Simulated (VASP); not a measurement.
# Sc (an interface model) in VASP: single point with PBE

Aim: the single point of Sc (an interface model) with PBE.

Program: VASP 6.6.1. These are calculated values, not measurements. Logs are shortened: lines on timing, memory, paths and dates and some standing lists are left out, and cuts for length are marked.

### Step 1. The structure

The cell holds a interface, 12 atoms: a = 3.319 Å, b = 3.319 Å, c = 30.993 Å, α = 90.00°, β = 90.00°, γ = 120.00°.

The cell was built by a generator and needn't be a form met in nature.

### Step 2. Single point, PBE

INCAR

```
PREC     = Accurate       # precision mode
ENCUT    = 520            # plane-wave cutoff, eV
EDIFF    = 1E-7           # SCF threshold, eV
ISMEAR   = 1              # smearing method
SIGMA    = 0.1            # smearing width, eV
LREAL    = False          # projectors in reciprocal space
LASPH    = True           # aspherical terms in the spheres
NELM     = 60             # most SCF steps
ALGO     = Normal         # electronic algorithm
ISIF     = 2              # what is computed and relaxed
LWAVE    = False          # write WAVECAR
LCHARG   = True           # write CHGCAR
GGA      = PE             # functional
LVHAR    = True         
KPAR     = 4
```

KPOINTS

```
regular mesh
0
Gamma
  16 16 3
```

POSCAR

```
Sc
1.0
    3.3185146300      0.0000000000      0.0000000000
   -1.6592573100      2.8739180000      0.0000000000
    0.0000000000      0.0000000000     30.9930999300
Sc
12
Direct
    0.0000000000      0.0000000000      0.0000000000
    0.3333330000      0.6666670000      0.0833333300
    0.0000000000      0.0000000000      0.1666666700
    0.3333330000      0.6666670000      0.2500000000
    0.6666670000      0.3333330000      0.3333333300
    0.0000000000      0.0000000000      0.4166666700
    0.6666670000      0.3333330000      0.5000000000
    0.0000000000      0.0000000000      0.5833333300
    0.3333330000      0.6666670000      0.6666666700
    0.6666670000      0.3333330000      0.7500000000
    0.3333330000      0.6666670000      0.8333333300
    0.6666670000      0.3333330000      0.9166666700
```

Potentials or basis: VASP PAW PBE potentials, release 64 (Sc_sv).

On the command line:

```bash
$ cat potpaw_PBE.64/Sc_sv/POTCAR > POTCAR
$ mpirun -np 4 vasp_std > vasp.out
```

OUTCAR:

```text
PREC = Accurate
   ENCUT = 520
   EDIFF = 1E-7
   ISMEAR = 1
   LREAL = False
   LASPH = True
   NELM = 60
   ISIF = 2
   GGA = PE

 ion  position               nearest neighbor table
   1  0.000  0.000  0.000-   2 3.22  12 3.22  12 3.22   2 3.22  12 3.22   2 3.22
   2  0.333  0.667  0.083-   1 3.22   3 3.22   1 3.22   1 3.22   3 3.22   3 3.22
   3  0.000  0.000  0.167-   4 3.22   2 3.22   4 3.22   4 3.22   2 3.22   2 3.22
   4  0.333  0.667  0.250-   3 3.22   5 3.22   5 3.22   3 3.22   3 3.22   5 3.22
   5  0.667  0.333  0.333-   4 3.22   4 3.22   6 3.22   6 3.22   6 3.22   4 3.22
   6  0.000  0.000  0.417-   7 3.22   5 3.22   7 3.22   7 3.22   5 3.22   5 3.22
   7  0.667  0.333  0.500-   6 3.22   8 3.22   6 3.22   8 3.22   6 3.22   8 3.22
   8  0.000  0.000  0.583-   7 3.22   9 3.22   7 3.22   7 3.22   9 3.22   9 3.22
   9  0.333  0.667  0.667-  10 3.22  10 3.22   8 3.22   8 3.22   8 3.22  10 3.22
  10  0.667  0.333  0.750-   9 3.22  11 3.22   9 3.22  11 3.22   9 3.22  11 3.22
  11  0.333  0.667  0.833-  10 3.22  10 3.22  12 3.22  12 3.22  10 3.22  12 3.22
  12  0.667  0.333  0.917-   1 3.22  11 3.22  11 3.22   1 3.22   1 3.22  11 3.22

  LATTYP: Found a hexagonal cell.
 ALAT       =     3.3185146300
 C/A-ratio  =     9.3394495386

  Lattice vectors:

 A1 = (   3.3185146300,   0.0000000000,   0.0000000000)
 A2 = (  -1.6592573100,   2.8739180000,   0.0000000000)
 A3 = (   0.0000000000,   0.0000000000,  30.9930999300)

Analysis of symmetry for initial positions (statically):
=====================================================================
 Subroutine PRICEL returns following result:

  LATTYP: Found a trigonal (rhomboedric) cell.
 ALAT       =    10.5071926464
 COS(alpha) =     0.9501248615

  Lattice vectors:

 A1 = (  -0.0000016559,   1.9159462913, -10.3310332067)
 A2 = (   1.6592556541,  -0.9579717087, -10.3310332067)
 A3 = (  -1.6592539982,  -0.9579745826, -10.3310335166)

   3 primitive cells build up your supercell.

 Routine SETGRP: Setting up the symmetry group for a
 hexagonal supercell.

 Subroutine GETGRP returns: Found 12 space group operations
 (whereof  6 operations were pure point group operations)
 out of a pool of 24 trial point group operations.

The static configuration has the point symmetry C_3v.
 The point group associated with its full space group is D_3d.

Analysis of symmetry for dynamics (positions and initial velocities):
=====================================================================
 Subroutine PRICEL returns following result:

  LATTYP: Found a trigonal (rhomboedric) cell.
 ALAT       =    10.5071926464
 COS(alpha) =     0.9501248615

  Lattice vectors:

 A1 = (  -0.0000016559,   1.9159462913, -10.3310332067)
 A2 = (   1.6592556541,  -0.9579717087, -10.3310332067)
 A3 = (  -1.6592539982,  -0.9579745826, -10.3310335166)

   3 primitive cells build up your supercell.

 Routine SETGRP: Setting up the symmetry group for a
 hexagonal supercell.

 Subroutine GETGRP returns: Found 12 space group operations
 (whereof  6 operations were pure point group operations)
 out of a pool of 24 trial point group operations.

The dynamic configuration has the point symmetry C_3v.
 The point group associated with its full space group is D_3d.

 Subroutine INISYM returns: Found 12 space group operations
 (whereof  6 operations are pure point group operations),
 and found     3 'primitive' translations

----------------------------------------------------------------------------------------

                                     Primitive cell

  volume of cell :      98.5284

  direct lattice vectors                    reciprocal lattice vectors
    -0.000001656  1.915946291-10.331033207    -0.000000298  0.347956868 -0.032265246
     1.659255654 -0.957971709-10.331033207     0.301340245 -0.173978171 -0.032265246
    -1.659253998 -0.957974583-10.331033517    -0.301339937 -0.173978692 -0.032265246

  length of vectors
    10.507192646 10.507192120 10.507192425     0.349449607  0.349450129  0.349450124

  position of ions in fractional coordinates (direct lattice)
     0.000000000  0.000000000  0.000000000
     0.583333330  0.583333330  0.583333330
     0.833333330  0.833333330  0.833333330
     0.416666670  0.416666670  0.416666670

  ion indices of the primitive-cell ions
   primitive index   ion index
                 1           1
                 2           6
                 3           3
                 4           8

----------------------------------------------------------------------------------------

 KPOINTS: regular mesh

Automatic generation of k-mesh.
 Grid dimensions read from file:
 generate k-points for:   16   16    3

 Generating k-lattice:

  Cartesian coordinates                     Fractional coordinates (reciprocal lattice)
     0.018833727  0.010873657  0.000000000     0.062500000  0.000000000  0.000000000
     0.000000000  0.021747315  0.000000000     0.000000000  0.062500000  0.000000000
     0.000000000  0.000000000  0.010755082     0.000000000  0.000000000  0.333333333

  Length of vectors
     0.021747315  0.021747315  0.010755082

  Shift w.r.t. Gamma in fractional coordinates (k-lattice)
     0.000000000  0.000000000  0.000000000

 Subroutine IBZKPT returns following result:
 ===========================================

 Found     81 irreducible k-points:

 Following reciprocal coordinates:
            Coordinates               Weight
  0.000000  0.000000  0.000000      1.000000
  0.062500  0.000000  0.000000      6.000000
  0.125000  0.000000  0.000000      6.000000
  0.187500  0.000000  0.000000      6.000000
  0.250000  0.000000  0.000000      6.000000
  0.312500  0.000000  0.000000      6.000000
[... 16 lines left out ...]
  0.187500  0.187500  0.000000      6.000000
  0.250000  0.187500  0.000000     12.000000
 [... further k-points ...]
   k-points           NKPTS =     81   k-points in BZ     NKDIM =     81   number of bands    NBANDS=     79
   number of dos      NEDOS =    301   number of ions     NIONS =     12
   total plane-waves  NPLWV = 188160
   dimension x,y,z NGX =    28 NGY =   28 NGZ =  240
   dimension x,y,z NGXF=    56 NGYF=   56 NGZF=  480
   ions per type =              12
   NGX,Y,Z   is equivalent  to a cutoff of  14.03, 14.03, 12.87 a.u.
   NGXF,Y,Z  is equivalent  to a cutoff of  28.05, 28.05, 25.75 a.u.
 SYSTEM =  unknown system
   PREC   = accura    normal or accurate (medium, high low for compatibility)
   ISTART =      0    job   : 0-new  1-cont  2-samecut
   ICHARG =      2    charge: 1-file 2-atom 10-const
   ISPIN  =      1    spin polarized calculation?
   LNONCOLLINEAR =      F non collinear calculations
   LSORBIT =      F    spin-orbit coupling
   LASPH  =      T    aspherical Exc in radial PAW
   ENCUT  =  520.0 eV  38.22 Ry    6.18 a.u.   6.17  6.17 57.63*2*pi/ulx,y,z
   NELM   =     60;   NELMIN=  2; NELMDL= -5     # of ELM steps
   EDIFF  = 0.1E-06   stopping-criterion for ELM
   LREAL  =      F    real-space projection
   EDIFFG = 0.1E-05   stopping-criterion for IOM
   NSW    =      0    number of steps for IOM
   IBRION =     -1    ionic relax: 0-MD 1-quasi-New 2-CG
   NFREE  =      0    steps in history (QN), initial steepest desc. (CG)
   ISIF   =      2    stress and relaxation
   ISYM   =      2    0-nonsym 1-usesym 2-fastsym
   POTIM  = 0.5000    time-step for ionic-motion
   TEBEG  =    0.0;   TEEND  =   0.0 temperature during run
   PSTRESS=    0.0 pullay stress
   NELECT =     132.0000    total number of electrons
   NUPDOWN=      -1.0000    fix difference up-down
   EMIN   =  10.00;   EMAX   =-10.00  energy-range for DOS
   EFERMI =   0.00;   METHOD = LEGACY
   ISMEAR =     1;   SIGMA  =   0.10  broadening in eV -4-tet -1-fermi 0-gaus
   EFERMI_NEDOS =   21; number of points for ismear=-14 and -15
   IALGO  =     38    algorithm
   IMIX   =      4    mixing-type and parameters
     AMIX     =   0.40;   BMIX     =  1.00
     AMIX_MAG =   1.60;   BMIX_MAG =  1.00
  volume/ion in A,a.u.               =      24.63       166.23
  Fermi-wavevector in a.u.,A,eV,Ry     =   1.251330  2.364670 21.304358  1.565826
  Thomas-Fermi vector in A             =   2.385282
   LORBIT       =      0    0 simple, 1 ext, 2 COOP (PROOUT), +10 PAW based schemes
   GGA     = PE    functional components
   LHFCALC =     F    Hartree Fock is set to
   AEXX    =    0.0000 exact exchange contribution
   IVDW    =     0    specifies the selected vdW correction
   LEPSILON=     F    determine dielectric tensor
   LRPA    =     F    only Hartree local field effects (RPA)
 non-spin polarized calculation
 Methfessel and Paxton  Order N= 1 SIGMA  =   0.10
  energy-cutoff  :      520.00
  volume of cell :      295.59
 maximum number of plane-waves:      8004
 NGX is ok and might be reduce to    28
   NGX = 13   NGY = 13   NGZ =115

 number of electron     131.9999980 magnetization

 Free energy of the ion-electron system (eV)
  ---------------------------------------------------
  ext. energy  EPLUGINS =         0.00000000
  ---------------------------------------------------
  free energy    TOTEN  =       -74.66816779 eV

  energy without entropy =      -74.66407121  energy(sigma->0) =      -74.66680226

 E-fermi :   3.7189     XC(G=0):  -9.8777

 val. band max:        3.7182142745   @ k =  -0.1250   0.4375   0.3333
 cond. band min:       3.7194309048   @ k =  -0.0625   0.3750   0.3333
 fundamental gap:      0.0012166303
 Fermi energy:         3.7188886663

 k-point     1 :       0.0000    0.0000    0.0000
  band No.  band energies     occupation
      1     -45.7205      2.00000
      2     -45.7184      2.00000
      3     -45.7184      2.00000
      4     -45.6922      2.00000
      5     -45.6922      2.00000
      6     -45.6848      2.00000
[... 70 lines left out ...]
     77       5.2151     -0.00000
     78       5.2184     -0.00000

 k-point     2 :       0.0625    0.0000    0.0000
  band No.  band energies     occupation
      1     -45.7188      2.00000
      2     -45.7168      2.00000
      3     -45.7168      2.00000
      4     -45.6908      2.00000
      5     -45.6908      2.00000
      6     -45.6837      2.00000
[... 70 lines left out ...]
     77       5.2217     -0.00000
     78       5.2565     -0.00000
[... 1699 lines left out ...]
     77       4.8182     -0.00000
     78       4.8320     -0.00000

 k-point    24 :       0.2500    0.1875    0.0000
  band No.  band energies     occupation
      1     -45.6770      2.00000
      2     -45.6767      2.00000
      3     -45.6766      2.00000
      4     -45.6614      2.00000
      5     -45.6613      2.00000
      6     -45.6605      2.00000
[... 70 lines left out ...]
     77       4.6303     -0.00000
     78       4.6755     -0.00000

 [... further k-points ...]

 [bands above 78 left out]

------------------------ aborting loop because EDIFF is reached ----------------------------------------

  FORCE on cell =-STRESS in cart. coord.  units (eV):
  Direction    XX          YY          ZZ          XY          YZ          ZX
  --------------------------------------------------------------------------------------
  -------------------------------------------------------------------------------------
  Total       -0.9649801     -0.9649801      1.7250654     -0.0000000      0.0000000      0.0000000
  in kB       -5.2305314     -5.2305315      9.3504607     -0.0000000      0.0000000      0.0000000
  external PRESSURE =      -0.3702007 kB  Pullay stress =       0.0000000 kB

 VOLUME and BASIS-vectors are now :
 -----------------------------------------------------------------------------
  energy-cutoff  :      520.00
  volume of cell :      295.59
      direct lattice vectors                 reciprocal lattice vectors
     3.318514630  0.000000000  0.000000000     0.301339639  0.173978519  0.000000000
    -1.659257310  2.873918000  0.000000000     0.000000000  0.347957040  0.000000000
     0.000000000  0.000000000 30.993099930     0.000000000  0.000000000  0.032265246

 POSITION                                       TOTAL-FORCE (eV/Angst)
 -----------------------------------------------------------------------------------
      0.00000      0.00000      0.00000        -0.000000      0.000000      0.083435
     -0.00000      1.91595      2.58276        -0.000000      0.000000      0.106949
      0.00000      0.00000      5.16552         0.000000     -0.000000     -0.106949
     -0.00000      1.91595      7.74827         0.000000     -0.000000     -0.083435
      1.65926      0.95797     10.33103        -0.000000      0.000000      0.083435
      0.00000      0.00000     12.91379        -0.000000      0.000000      0.106949
      1.65926      0.95797     15.49655         0.000000     -0.000000     -0.106949
      0.00000      0.00000     18.07931        -0.000000     -0.000000     -0.083435
     -0.00000      1.91595     20.66207        -0.000000      0.000000      0.083435
      1.65926      0.95797     23.24482        -0.000000      0.000000      0.106949
     -0.00000      1.91595     25.82758         0.000000      0.000000     -0.106949
      1.65926      0.95797     28.41034         0.000000     -0.000000     -0.083435
 -----------------------------------------------------------------------------------
    total drift:                               -0.000000      0.000000     -0.000681

  FREE ENERGIE OF THE ION-ELECTRON SYSTEM (eV)
  ---------------------------------------------------
  free  energy   TOTEN  =       -74.6681677924 eV

  energy  without entropy=      -74.6640712089  energy(sigma->0) =      -74.66680226
```

Run time: 11 min. Hardware: 4 MPI ranks of AMD EPYC 9R45 (Zen 5), shared host; peak memory 1.2 GiB.

Results:

```
Free energy            : -74.6682 eV
Pressure               : 0.0 GPa
Largest force          : 0.107 eV/Å
Band gap on the k mesh : none (metal or under the smearing width)
```

Forces on the atoms (eV/Å):
```
Sc   0.000  0.000  0.083
Sc   0.000  0.000  0.107
Sc   0.000  0.000 -0.107
Sc   0.000  0.000 -0.083
Sc   0.000  0.000  0.083
Sc   0.000  0.000  0.107
Sc   0.000  0.000 -0.107
Sc   0.000  0.000 -0.083
Sc   0.000  0.000  0.083
Sc   0.000  0.000  0.107
Sc   0.000  0.000 -0.107
Sc   0.000  0.000 -0.083
```
